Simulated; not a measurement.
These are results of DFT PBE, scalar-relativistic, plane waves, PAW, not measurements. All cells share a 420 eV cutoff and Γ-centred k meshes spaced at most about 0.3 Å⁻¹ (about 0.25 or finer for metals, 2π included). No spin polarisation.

All energies are static (0 K, no zero-point motion).

Two forms of CuMo₇ were relaxed alike.

A.

Space group P4/mmm (No. 123). a = 3.187 Å, b = 3.187 Å, c = 12.089 Å, α = 90.00°, β = 90.00°, γ = 90.00°
| atom | site | symmetry | x | y | z |
| --- | --- | --- | --- | --- | --- |
| Cu | 1a | 4/mmm | 0.0000 | 0.0000 | 0.0000 |
| Mo | 2h | 4mm | 0.5000 | 0.5000 | 0.8831 |
| Mo | 2g | 4mm | 0.0000 | 0.0000 | 0.2396 |
| Mo | 2h | 4mm | 0.5000 | 0.5000 | 0.3702 |
| Mo | 1b | 4/mmm | 0.0000 | 0.0000 | 0.5000 |

B.

Space group Im-3m (No. 229). a = 6.269 Å, b = 6.269 Å, c = 6.269 Å, α = 90.00°, β = 90.00°, γ = 90.00°
| atom | site | symmetry | x | y | z |
| --- | --- | --- | --- | --- | --- |
| Cu | 2a | m-3m | 0.0000 | 0.0000 | 0.0000 |
| Mo | 6b | 4/mm.m | 0.5000 | 0.0000 | 0.0000 |
| Mo | 8c | .-3m | 0.2500 | 0.2500 | 0.2500 |

Task: Which is lower in energy, and by how much?

Result: A is lower, by 30 meV/atom. A has Cu and Mo ordered on bcc sites, space group P4/mmm (No. 123), 15.3 Å³/atom and no gap on its mesh; B has Cu and Mo ordered on bcc sites, space group Im-3m (No. 229), 15.4 Å³/atom and no gap. Counting all near atoms (those within 1.25 times the shortest distance at each site; a plus sign parts nearer from farther groups; a slash parts the counts of unlike sites), A has Cu 10+4, Mo 14/8+6 and B has Cu 8+6, Mo 8+6. Even the lower one lies +0.13 eV/atom against the reference forms of the elements (uncorrected), so neither is stable at this level. In A, around Cu lie 8 Mo at 2.66 Å, 2 Mo at 2.90 Å and 4 Cu at 3.19 Å; Mo on a site of symmetry 4mm is surrounded by 4 Cu at 2.66 Å, 5 Mo at 2.70–2.83 Å and 5 Mo at 3.06–3.19 Å; Mo on a second site of symmetry 4mm is surrounded by 8 Mo at 2.70–2.75 Å, 1 Cu at 2.90 Å and 5 Mo at 3.15–3.19 Å; 2 more sites not described. In B, around Cu lie 8 Mo at 2.71 Å and 6 Mo at 3.13 Å; Mo on a site of symmetry 4/mmm has 8 Mo at 2.71 Å, 2 Cu at 3.13 Å and 4 Mo at 3.13 Å; around Mo on a site of symmetry -3m lie 2 Cu at 2.71 Å, 6 Mo at 2.71 Å and 6 Mo at 3.13 Å. Both come from invented guesses. The lowest form computed isn't among them: it has Cu and Mo ordered on bcc sites, space group Cmmm (No. 65), 15.4 Å³/atom and lies 52 meV/atom below the best shown.

The k mesh leaves some 4 meV/atom of noise in the energy of each metallic cell. Cells relaxed within their symmetry can be saddle points. Some types were kept out of the candidates beforehand, so the set may lack a known form.
